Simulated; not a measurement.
Theory: DFT PBE, scalar-relativistic, plane waves, PAW. Settings: cutoff 420 eV, Γ-centred meshes spaced at most about 0.3 Å⁻¹, and about 0.25 Å⁻¹ or finer for metals (2π included), Gaussian smearing. No spin polarisation.

All energies are static (0 K, no zero-point motion).

Question: Order these relaxed structures of SbP3 by energy, lowest first, with the energy over the lowest of them.
A.

```
Sb P
1.0
     5.29920    0.00000    0.00000
    -2.64960    4.58924    0.00000
     0.00000    0.00000    4.50945
Sb P
1 3
Direct
  0.00000 0.00000 0.00000
  0.80435 0.19565 0.50000
  0.80435 0.60870 0.50000
  0.39130 0.19565 0.50000
```

B.

```
Sb P
1.0
     4.16215    0.00000    0.00000
     0.00000    4.16215    0.00000
     0.00000    0.00000    4.16215
Sb P
1 3
Direct
  0.00000 0.00000 0.00000
  0.00000 0.50000 0.50000
  0.50000 0.00000 0.50000
  0.50000 0.50000 0.00000
```

Answer: A (0 meV/atom), B (484 meV/atom). Forms: A P-6m2; B Cu3Au (L1_2) type, Pm-3m. Counting P atoms around Sb (those within 1.25 times the shortest such distance or 1.15 times the sum of covalent radii; the shortest distance is added where it is long for a bond): A has Sb 6; B has Sb 12 from 2.9 Å. A holds P–P units of three or more atoms (shortest 2.19 Å); in B the shortest P–P distance is 2.94 Å. Both come from invented guesses. The lowest form computed isn't among them: it has space group P31m (No. 157), 43.8 Å³/atom and lies 96 meV/atom below the best shown. Even the lowest of the cells shown lies +0.31 eV/atom against the elements.

These runs have no spin–orbit coupling, which can matter for Sb. Cells relaxed within their symmetry can be saddle points. Some types were kept out of the candidates beforehand, so the set may lack a known form.
